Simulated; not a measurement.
Single point with PBE, no spin polarisation. Cutoff 420 eV, PAW datasets, 7×7×5 Γ-centred k mesh, fermi-dirac filling (width 0.095 eV).

Computed maps in the lattice plane spanned by b (left to right, 4.29 Å, 13 points from zero) and c (bottom to top, 4.97 Å, 15 points from zero), 90° apart, at height 0.667 along a. The fields are smooth PAW ones with compensation charges, not the true ones near nuclei.

Valence density. Digits on a logarithmic scale: 0 up to 0.03 e/Å³, each further digit a factor of 1.6, 9 from 1.3 e/Å³ up:
```
3357986433443
3356886432333
3456776433222
3467987543333
4579999654333
4579999754444
5579999654444
4567887554444
4445555444444
3333333334444
3222222223333
2211221222333
2222332222333
3234554323443
3346775433444
```

ELF. Ten even steps from '0' (0.00) to '9' (1.00):
```
0179999500111
0169998510000
1234444310000
3322122232222
4321001244444
5320201246555
6421001356556
6532222356556
5532222455555
4332222345555
3211111123443
1000000011111
0002431000000
0038997100111
0069999400121
```

Question: The cell is SrGaSiH. Which atoms lie within 0.2 Å of this plane, and where (fractions of b and c)?

Answer: H at (0.33, 0.94), Ga at (0.33, 0.60). The whole cell:
```
CELL_PARAMETERS angstrom
4.28998 0.00000 0.00000
-2.14499 3.71523 0.00000
0.00000 0.00000 4.96779
ATOMIC_POSITIONS crystal
Sr 0.00000 0.00000 0.00000
Si 0.33330 0.66670 0.45210
H 0.66670 0.33330 0.93660
Ga 0.66670 0.33330 0.60060
```

Origin: a known structure type with other elements, at an estimated volume, so it need not be a known compound.

Cost: the run behind this (4 atoms in its input) took 37 s of wall time on one thread (processor not recorded). The program was a development build.
